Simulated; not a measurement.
LiH3O2: from a guess to a relaxed structure

Theory: DFT PBE, scalar-relativistic, plane waves, PAW. Cutoff 420 eV, Gaussian smearing, Γ-centred meshes. Cell and atoms relax first on a coarse mesh, the cell is then made exact in the group found at 0.06 to 0.08 Å, and last on a converged mesh; the steps can't lower the symmetry of their start. No spin polarisation.

Recipe of this trial structure of LiH3O2: species swapped into a database cell of CsH3O2 (Amm2, No. 38), with Li on the Cs sites. Its size is a rough estimate.

```cif
data_structure
_symmetry_space_group_name_H-M 'P 1'
_symmetry_Int_Tables_number 1
_cell_length_a 3.5095
_cell_length_b 3.7915
_cell_length_c 3.7915
_cell_angle_alpha 57.614
_cell_angle_beta 90.000
_cell_angle_gamma 90.000
_cell_volume 42.60
loop_
_atom_site_label
_atom_site_type_symbol
_atom_site_fract_x
_atom_site_fract_y
_atom_site_fract_z
_atom_site_occupancy
Li1 Li 0.00000 0.98533 0.98533 1
H1 H 0.50000 0.55847 0.55847 1
H2 H 0.50000 0.07118 0.45270 1
H3 H 0.50000 0.45270 0.07118 1
O1 O 0.50000 0.67951 0.67951 1
O2 O 0.50000 0.33406 0.33406 1
```

Energies over the elements count from the elements' standard structures at the same level (H₂, O₂ as molecules), with no fitted energy shifts.

Problem. Which structure results?

Solution. The symmetry stays Amm2 (No. 38). The volume per atom grows by 64.4 %, from 7.1 to 11.7 Å³. The shortest distance goes from 0.80 Å (H–O) to 0.99 Å (H–O). The end is written in a standard setting, so origin, axes and order of atoms can differ from the start's. Conventional cell: a = 3.612 Å, b = 4.767 Å, c = 8.138 Å. Around Li lie 2 O at 1.85 Å and 6 H at 2.29–2.41 Å; around H on a site of symmetry mm2 lie 1 O at 0.99 Å, 1 O at 1.80 Å, 2 Li at 2.29 Å and 2 H at 2.30 Å; H on a site of symmetry m is surrounded by 1 O at 1.00 Å, 1 H at 1.61 Å, 1 O at 1.72 Å, 1 H at 2.30 Å and 2 Li at 2.41 Å; O on its first site has 1 H at 0.99 Å, 2 H at 1.72 Å and 2 Li at 1.85 Å; O on its second site is surrounded by 2 H at 1.00 Å.

Space group Amm2 (No. 38). a = 3.612 Å, b = 4.767 Å, c = 8.138 Å, α = 90.00°, β = 90.00°, γ = 90.00°
```tsv
atom	site	symmetry	x	y	z
Li	2a	mm2	0.0000	0.5000	0.2721
H	2b	mm2	0.5000	0.5000	0.0993
H	4e	m..	0.5000	0.3309	0.8056
O	2b	mm2	0.5000	0.5000	0.2209
O	2b	mm2	0.5000	0.5000	0.8779
```

Problem. How does it come out in energy, and is it a metal?

Solution. The energy over the elements is −1.202 eV/atom. The gap on the 6×6×6 mesh of the 6-atom cell is 4.28 eV.

The last run used Gaussian smearing of 0.02 eV. Weakly bound directions are ill-defined at this level, which has no dispersion term. Kohn–Sham gaps at this level usually fall short of measured ones. With hydrogen, zero-point motion can shift formation energies by some tens of meV/atom. A later test with randomly moved atoms led to a structure 59 meV/atom lower, so this end is a saddle point or a shallow minimum. Another cell of the same search, in C2/m, lies 106 meV/atom lower, so this cell isn't the stable form at this level.

Timing: 4 of the runs behind this (inputs of 6 to 12 atoms; 1 unconverged or failed) lasted 5.9 to 13 s of wall time each, on one thread of AMD EPYC 9R45 (Zen 5). Launch command: `dft run input.yaml --threads 1 --pin off --max-ram 2560MiB --backend cpu --events-out ev --progress --plain --runs-dir out`. The hosts were shared with other jobs. The program was a development build.
